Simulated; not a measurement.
BC: computed properties

The calculation used DFT PBE+D3(BJ), scalar-relativistic, plane waves, PAW.

Cutoff 420 eV; k points 20×20×10 on the computed 4-atom cell (Γ-centred); Gaussian smearing, width 0.10 eV; no spin polarisation.

The structure is relaxed at this level of theory with its symmetry kept, and needn't be the ground state of this composition.

```yaml
crystal:
  lattice:
    - [2.37109, -1.37892, -0.00978]
    - [2.37109, 1.37892, -0.00978]
    - [-1.59443, 0.00000, 4.62738]
  atoms:
    - { symbol: B, position: [0.68771, 0.68771, 0.81358] }
    - { symbol: B, position: [0.31229, 0.31229, 0.18642] }
    - { symbol: C, position: [0.36128, 0.36128, 0.82562] }
    - { symbol: C, position: [0.63872, 0.63872, 0.17438] }
```

| Property | Result |
| --- | --- |
| Space group | C2/m (No. 12) |
| Volume per atom | 51.0 bohr³ |
| Kohn–Sham band gap | none (metal) |
| Density of states at the Fermi level | 0.2 states/eV per cell |
| Orbital (Löwdin) character within 0.5 eV of the Fermi level | C 2p 64 %, B 2p 34 % |
| Bader charge by site (e) | B (2 in the cell) 1.88, C (2 in the cell) -1.88 |

The cell was found from a structure generator's guess, not taken from experiment. Löwdin shares on free-atom orbitals overweight diffuse shells.

Wall times with 4 atoms in the input, where recorded: PBE+D3(BJ) single point, 4.1 min; PBE+D3(BJ) cell relaxation, 6.4 min. They ran on one thread of Intel Xeon at 2.5 GHz (Skylake/Cascade Lake). Each time covers all that its run computed. The hosts were shared with other jobs. The program was a development build.
